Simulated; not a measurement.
# What moves the spin moment of the cell of MnSe?

```xyz
2
Lattice="0.0000 2.6897 2.6897 2.6897 0.0000 2.6897 2.6897 2.6897 0.0000" Properties=species:S:1:pos:R:3 pbc="T T T"
Mn    0.0000    0.0000    0.0000
Se    2.6897    2.6897    2.6897
```

Atoms are numbered in the order listed.

The structure comes from a relaxation in the same program, started in the rocksalt type, and has space group Fm-3m. Whether it is a known phase or the ground state wasn't checked.

Other magnetic orders may lie lower; this is the state that the run reached.

Level of theory: DFT, PBE, all-electron LAPW, scalar-relativistic.

Numerical set-up: a Γ-centred 15×15×15 k mesh, Fermi–Dirac smearing of 0.05 eV, basis error target 0.25 meV/atom, spin-polarised from start moments Mn1 4 μB.

In this reference run the spin moment of the cell is 4.60 μB. Each change below is made alone, on the same k mesh, with fractional coordinates held unless an atom is moved; x, y and z are the Cartesian axes. Moments of metals move by some hundredths of a μB with the k mesh.

Problem. One change shifts the spin moment of the cell by 0.00 μB. Which?
A. functional lda
B. volume scaled by 1.02
C. functional r2scan
D. volume scaled by 1.06
E. spin-orbit coupling on

Solution. E. The others give: volume scaled by 1.06, +0.16 μB; functional lda, -0.13 μB; volume scaled by 1.02, +0.06 μB; functional r2scan, +0.36 μB.

Run times: 6 timed runs behind this (inputs of 2 atoms) needed 37 s to 17 min of wall time each (median 61 s), on one thread (processor not recorded). The program was a development build.
